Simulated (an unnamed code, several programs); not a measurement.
An ordered 8-atom cell of Zn3HgTe4 on the zincblende lattice (P-43m), relaxed with r2SCAN in the unnamed code (plane waves, PAW): the symmetry is P-43m (No. 215, cubic); a = 6.227 Å in the conventional setting, 30.18 Å³ an atom. Zn has 4 Te at 2.66 Å; Te has 3 Zn at 2.66 Å and 1 Hg at 2.81 Å; Hg has 4 Te at 2.81 Å. The cell was then scaled with its shape and fractional coordinates held, which makes it stiffer than a relaxed compression. Spin-unpolarised throughout. Whether this structure exists isn't addressed.

```csv
V (Å³/atom),E (meV/atom)
28.372,17.84
30.183,0.00
31.089,3.88
31.994,14.52
```

Q: Pass a cubic E = c₀ + c₁u + c₂u² + c₃u³, with u = V − 30.410 Å³, through these points.

A: c₀ = 0.26, c₁ = +2.250, c₂ = 4.731, c₃ = -0.2967 (meV and Å³).

Q: Where is the minimum, and what bulk modulus follows?

A: dE/du = 0 at u = -0.233, so V₀ = 30.18 Å³. B = V₀ d²E/dV² = 30.18 × (2c₂ + 6c₃u) = 30.18 × 9.877 = 298 meV/Å³, and 1 meV/Å³ is 0.16022 GPa: 48 GPa. A third-order Birch-Murnaghan fit to all five points gives 30.17 Å³ and 47 GPa.

Q: Predict the energy and the pressure at the withheld volume, 29.278 Å³.

A: With u = -1.132: E ≈ 4.21 meV and P = −dE/dV ≈ +1.54 GPa. The run gives 4.17 meV and, from its stress, +1.53 GPa.

Time and hardware: 5 of the runs behind this (r2SCAN single point; inputs of 8 atoms) took 15 to 17 s of wall time each (median 16 s), on 2 threads of Arm Neoverse V1. Launch command: `dft run input.yaml --threads 2 --pin off --max-ram 3686MiB --backend cpu --events-out ev --progress --plain --runs-dir out`. The hosts were shared with other jobs. The unnamed code was a development build.
